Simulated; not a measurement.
## Which arrangement of a defect in β-Ga2O3 is lowest?

Calculated with an electronic-structure code (density functional theory, PAW, plane waves); no spin–orbit coupling unless a column names it. Supercell Ga47NaO72, charge −2, a = 12.277 Å, b = 9.142 Å, c = 11.621 Å, α = 90.00°, β = 103.72°, γ = 90.00°, the single k point (¼, ¼, ¼) without its symmetry partners. All starts hold the same atoms, so total energies compare directly. Each was relaxed with PBEsol in a fixed cell; other functionals are single points on PBEsol atoms.

Starts (places in fractions of the cell):
- start 1: Na started on a Ga site at (0.410, 0.500, 0.602)
- start 2: Na started on a Ga site at (0.659, 0.333, 0.657)

Task: Which start is likely to end lowest, and by about how much?

Result: PBEsol: start 2, by 0.66 eV over the next; HSE06: start 2, by 0.76 eV over the next.

| start | PBEsol energy above the lowest (eV) | HSE06 energy above the lowest (eV) | moment (μB; PBEsol, HSE06) | nearest atoms at the end (Å) |
| --- | --- | --- | --- | --- |
| start 1 | 0.66 | 0.76 | 0 (no spin) | O 2.06, O 2.07, O 2.07, O 2.07 |
| start 2 | 0.00 | 0.00 | 0 (no spin) | O 2.12, O 2.20, O 2.20, O 2.23 |

The functionals agree on the lowest. By HSE06 the Boltzmann weight of the second against the lowest is about 0.0002 at 1000 K, before site counts and vibrations.

Nearest atoms count from the first placed atom, else from the first vacant site. Each end is a point of small forces, not tested as a minimum, and a lower structure may exist that no start reached.

Wall-clock times with 120 atoms in the input: PBEsol relaxation (2 runs), 7.5 to 9.9 s each; HSE06 single point (2 runs), 53 to 55 s each. They ran on one NVIDIA GB200 GPU, with 8 threads of Arm Neoverse V2. Launch command: `dft run in.yaml --threads 8 --pin off --max-ram 118750MiB --runs-dir r --events-out ev --progress --plain --backend cuda --devices 0, --max-vram 170GiB`. This isn't a like-for-like benchmark. The hosts were shared with other jobs. The program was a development build.
